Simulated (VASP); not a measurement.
Runs of VASP 6.6.1 on FeIrO. Symmetry: P-6m2, No. 187, hexagonal system. Conventional cell: a = 3.584 Å, b = 3.584 Å, c = 3.078 Å, α = 90.00°, β = 90.00°, γ = 120.00°. Around Fe (site symmetry -6m2) lie 3 Ir at 2.07 Å. Ir (site symmetry -6m2) has 3 Fe at 2.07 Å as nearest neighbours. O (site symmetry -6m2) is surrounded by 6 Ir at 2.58 Å and 6 Fe at 2.58 Å. The cell was built by a generator and needn't be a form met in nature.

```csv
task,level,potentials or basis,spin,U,cell,k mesh,cutoff (eV),smearing,other keys,gap on the mesh (eV),pressure (GPa),moment (μB)
band structure,RPBE+D3+U,"VASP PAW PBE potentials, release 64 (Fe, Ir, O)","collinear, antiferromagnetic start","Fe d U = 6.2 eV, Ir d U = 2 eV",as given,9 × 9 × 9,520,fermi-dirac 0.02 eV,ALGO = Conjugate,-,-,4.72
phonons,BLYP+D3(BJ),"VASP PAW PBE potentials, release 64 (Fe, Ir, O_s)","collinear, antiferromagnetic start",-,relaxed,7 × 7 × 7,480,fermi-dirac 0.05 eV,-,-,-,(a)
relaxation of cell and atoms,PBE,"VASP PAW PBE potentials, release 64 (Fe, Ir, O)","collinear, ferromagnetic start",-,relaxed,9 × 9 × 9,600,gaussian 0.05 eV,-,none,0.0,2.76
single point,PBE,"VASP PAW PBE potentials, release 64 (Fe, Ir, O)","collinear, ferromagnetic start",-,as given,9 × 9 × 9,520,fermi-dirac 0.05 eV,-,none,40.2,0.56
```

**Question.** Fill in the values left out.

**Answer.** (a) 2.49.

Caveats: a cell with one magnetic atom can't hold antiferromagnetic order, which such compounds often take; the PAW data sets were made with another functional, which shifts forces and pressure a little (some runs); semilocal functionals often make such compounds metallic where correlation or magnetic order opens a gap, which also shifts bond lengths (some runs); spin-orbit coupling is left out, which moves the levels of the heavy elements (some runs); pairwise dispersion overbinds metals, which lowers pressure and volume (some runs); some modes are imaginary (some runs); the pressure on the cell as given is tens of GPa (some runs).

A k mesh can miss the band edges, and the runs leave out spin-orbit coupling on Ir.

A gap of «none» marks a metal or a gap under the smearing width.

Wall-clock times: PBE single point (3 atoms), 75 s; RPBE+D3+U band structure (3 atoms), 2.5 min; PBE cell relaxation (3 atoms), 8.5 min; BLYP+D3(BJ) phonon run, 23 min. They ran on one MPI rank of Intel Xeon Platinum 8375C (Ice Lake). Launch command: `mpirun -np 1 vasp_std > vasp.out`. Each time covers all that its run computed. The hosts were shared with other jobs, which can slow a run.
